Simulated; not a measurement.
InBi as a honeycomb monolayer, relaxed with r2SCAN. The sheet's in-plane cell has a = 4.749 Å, b = 4.749 Å (γ = 120.0°), and its outermost atoms lie 0.83 Å apart along the normal. In has 3 Bi at 2.87 Å; Bi has 3 In at 2.87 Å.

The questions ask for values computed with an electronic-structure code on this geometry. All values are calculated for a non-magnetic cell, which may be hypothetical.

Given (6×6×1 mesh): r2SCAN gives a direct gap of 0.45 eV at Γ.

(1) Estimate the gap with LDA on 6×6×1.

(2) What does r2SCAN0 give for the gap (6×6×1 mesh)?

(3) How does the gap change from r2SCAN to LC-ωPBE (6×6×1)?

(4) Order these levels by the gap that they give, smallest first.
A. LDA
B. HSE06
C. LC-ωPBE
D. PBE
E. r2SCAN
F. PBE0
G. r2SCAN0

Results:

(1) LDA gives a direct gap of 0.11 eV at Γ. The gap differs by -0.34 eV from r2SCAN's.

(2) r2SCAN0 gives a direct gap of 1.35 eV at Γ. The gap differs by +0.90 eV from r2SCAN's.

(3) With LC-ωPBE the gap is 4.27 eV and direct, at Γ. The gap differs by +3.82 eV from r2SCAN's.

(4) A (0.11 eV), D (0.19 eV), E (0.45 eV), B (0.65 eV), F (1.17 eV), G (1.35 eV), C (4.27 eV).

Spin-orbit coupling is left out; in compounds of Pb, Bi, Tl or Hg it can lower a gap by up to about 1 eV, split its edges or invert the bands.

Gaps or overlaps of about a tenth of an eV are at the limit of these meshes: between the points read a gap can be smaller or closed.

Timing: 9 timed runs behind this (inputs of 2 atoms) needed 3.4 to 65 s of wall time each (median 57 s), on 2 threads of AMD EPYC 7R13 (Zen 3), plus one NVIDIA H100 GPU for 6 of the runs. Of these: LDA single point, 3.4 s on 2 threads; r2SCAN0 single point, 65 s on one NVIDIA H100 GPU, with 2 threads. Each time covers all that its run computed. The hosts were shared, so the times are rough. The program was a development build.
